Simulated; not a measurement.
Computed with DFT PBE, scalar-relativistic, plane waves, PAW. Cutoff 420 eV, Γ-centred meshes of about 0.25 Å⁻¹ or finer for metals and 0.3 Å⁻¹ for insulators (2π included), Gaussian smearing. No spin polarisation.

A search over trial structures of Mo₃W gave this relaxed cell.

Space group P4/mmm (No. 123). a = 3.166 Å, b = 3.166 Å, c = 6.332 Å, α = 90.00°, β = 90.00°, γ = 90.00°
```tsv
atom	site	symmetry	x	y	z
Mo	2h	4mm	0.5000	0.5000	0.7494
Mo	1b	4/mmm	0.0000	0.0000	0.5000
W	1a	4/mmm	0.0000	0.0000	0.0000
```

Question: Is it a true minimum?

Answer: As far as tested, yes. The phonons on a 2×2×1 q mesh of the computed 4-atom cell show no imaginary mode. (Phonon run: 12×12×6 k mesh, Gaussian smearing of 0.10 eV.) After random moves of the atoms it relaxes back. The optical modes at Γ run from 131 to 245 cm⁻¹, and the highest mode on the mesh lies at 263 cm⁻¹. Around Mo on a site of symmetry 4mm lie 4 Mo at 2.74 Å, 4 W at 2.74 Å and 6 Mo at 3.16–3.17 Å; Mo on a site of symmetry 4/mmm is surrounded by 8 Mo at 2.74 Å, 4 Mo at 3.17 Å and 2 W at 3.17 Å; around W lie 8 Mo at 2.74 Å, 4 W at 3.17 Å and 2 Mo at 3.17 Å.

Spin–orbit coupling, which can matter for W, is left out. Phonons of metals hang on the k mesh and the smearing.

Wall-clock times, where recorded: PBE cell relaxation (4 atoms), 51 s on one thread; PBE phonon run, 4.8 min on 3 threads. They ran on Arm Neoverse V2. This isn't a like-for-like benchmark. The hosts were shared, so the times are rough. The program was a development build.
